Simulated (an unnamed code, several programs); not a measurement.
An ordered 6-atom cell of Al2InN3 on the zincblende lattice (Imm2), relaxed with r2SCAN in the unnamed code (plane waves, PAW): space group Imm2 (No. 44), orthorhombic; a = 3.212 Å, b = 9.715 Å, c = 4.579 Å in the conventional setting, 11.91 Å³ an atom. Al has 4 N at 1.88–1.92 Å; N has 3 Al at 1.89–1.92 Å and 1 In at 2.17 Å; In has 4 N at 2.13–2.17 Å; N has 2 Al at 1.88 Å and 2 In at 2.13 Å. The cell was then scaled with its shape and fractional coordinates held, which makes it stiffer than a relaxed compression. The structure was generated, not taken from experiment, and needn't be the ground state; spin polarisation is off.

```tsv
V (Å³/atom)	E (meV/atom)
11.192	27.56
11.907	0.00
12.264	5.90
12.621	22.48
```

**Question.** Pass a cubic E = c₀ + c₁u + c₂u² + c₃u³, with u = V − 11.996 Å³, through these points.

**Answer.** c₀ = 0.37, c₁ = +8.443, c₂ = 47.230, c₃ = -6.6299 (meV and Å³).

**Question.** Where is the minimum, and what bulk modulus follows?

**Answer.** dE/du = 0 at u = -0.088, so V₀ = 11.91 Å³. B = V₀ d²E/dV² = 11.91 × (2c₂ + 6c₃u) = 11.91 × 97.950 = 1166 meV/Å³, and 1 meV/Å³ is 0.16022 GPa: 187 GPa. A third-order Birch-Murnaghan fit to all five points gives 11.91 Å³ and 186 GPa.

**Question.** Predict the energy and the pressure at the withheld volume, 11.549 Å³.

**Answer.** With u = -0.447: E ≈ 6.63 meV and P = −dE/dV ≈ +6.05 GPa. The run gives 6.54 meV and, from its stress, +6.02 GPa.

Run times: 5 of the runs behind this (r2SCAN single point; inputs of 6 atoms) took 17 to 19 s of wall time each (median 18 s), on 2 threads of Arm Neoverse V1. Launch command: `dft run input.yaml --threads 2 --pin off --max-ram 3686MiB --backend cpu --events-out ev --progress --plain --runs-dir out`. The hosts were shared with other jobs. The unnamed code was a development build.
